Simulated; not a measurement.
Crystal: AgAu.

```xyz
2
Lattice="3.0574 0.0000 0.0000 0.0000 3.0574 0.0000 0.0000 0.0000 4.2953" Properties=species:S:1:pos:R:3 pbc="T T T"
Ag    0.0000    0.0000    0.0000
Au    1.5287    1.5287    2.1476
```

The cell was built by a generator and needn't be a form met in nature.

```yaml
Program: an electronic-structure code
Task: relaxation of cell and atoms
Functional: HSE03
Potentials_or_basis: built-in PAW
Cutoff: "420 eV (not typed: the program's choice for these potentials)"
k_mesh: 5 × 5 × 3
Occupations: fermi-dirac, width 0.05 eV
Spin: no spin polarisation
```

At the start: volume 20.08 Å³/atom.

Question: How do energy, volume and symmetry change on relaxing?

Answer: It ends after 7 steps and the volume is 17.62 Å³/atom (-12.2 %); space group P4/mmm (No. 123, to 0.05 Å).

The path:
```tsv
step	energy change (eV)	largest force (eV/Å)	volume (Å³)
1	0.0000	0.0000	40.15
2	-0.1869	0.0000	34.87
3	-0.1881	0.0000	35.36
4	-0.1886	0.0000	35.29
5	-0.1888	0.0000	35.25
6	-0.1888	0.0000	35.25
7	-0.1847	0.0000	35.25
```

Final structure:
```
CELL_PARAMETERS angstrom
2.90440 0.00000 0.00000
0.00000 2.90440 0.00000
0.00000 0.00000 4.17841
ATOMIC_POSITIONS crystal
Ag 0.00000 0.00000 0.00000
Au 0.50000 0.50000 0.50000
```

Caveat: the k mesh is coarse (spacing up to 0.49 Å⁻¹), so the values aren't converged, least of all with exact exchange; the plane-wave basis is chosen anew once the cell has moved, so the energies of steps on either side of that aren't comparable; the PAW data sets come from PBE, with cores solved anew for the run's functional, which leaves a small shift of forces and pressure.

Run time: the HSE03 cell relaxation behind this (2 atoms in its input) took 38 s (wall time) on one NVIDIA H100 GPU, with 2 threads of AMD EPYC 7R13 (Zen 3). The host was shared with other jobs. The program was a development build.
